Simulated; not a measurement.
# Structure optimisation: ruthenium, diamond

Method: DFT, RPBE, plane waves (420 eV) with PAW, scalar-relativistic. The PAW files were generated under PBE, with cores re-solved for the functional.

k-point mesh 10×10×10, Fermi-Dirac smearing 0.1 eV, no spin polarisation. Cell and atoms relax.

Starting structure:

```yaml
crystal:
  lattice:
    - [0.0, 2.635171402, 2.635171402]
    - [2.635171402, 0.0, 2.635171402]
    - [2.635171402, 2.635171402, 0.0]
  atoms:
    - { symbol: Ru, position: [0.125, 0.125, 0.125] }
    - { symbol: Ru, position: [0.875, 0.875, 0.875] }
hamiltonian:
  xc: rpbe
  pseudopotentials:
    kind: paw
    paw:
      Ru: "pseudopotentials/Ru.paw"
basis:
  ecutwfc: 420
  fft_grid_basis: typed
kpoints:
  mp_grid: { grid: [10, 10, 10], shift: [0, 0, 0] }
magnetization:
  spin_polarized: false
scf:
  occupations: { method: fermi_dirac, width: 0.1 }
relax:
  max_steps: 60
  f_tol: 0.01
  cell: {}
```

Q: The pressure at the start is 24.7 GPa. By how much does the volume change?

A: From 18.30 to 20.66 Å³ per atom, 12.9 %. The final cell has a = 5.488 Å.

Q: How much energy does the relaxation gain?

A: 162.0 meV per atom.

Path of the relaxation (the plane waves are chosen anew near the end, which can shift the energy a little):

| step | E − E(final) (meV/atom) | V (Å³/atom) | P (GPa) | max force (eV/Å) |
| --- | --- | --- | --- | --- |
| 0 | 161.96 | 18.299 | 24.67 | 0.000 |
| 1 | 6.51 | 21.151 | -3.42 | 0.000 |
| 2 | 1.19 | 20.758 | -0.71 | 0.000 |
| 3 | 0.93 | 20.656 | 0.03 | 0.000 |
| 4 | 0.00 | 20.656 | 0.03 | 0.000 |

The RPBE relaxation behind this (2 atoms in its input) needed 3.1 s of wall time on 2 threads of Intel Xeon 6975P-C (Granite Rapids). The host was shared, and the program was a development build.
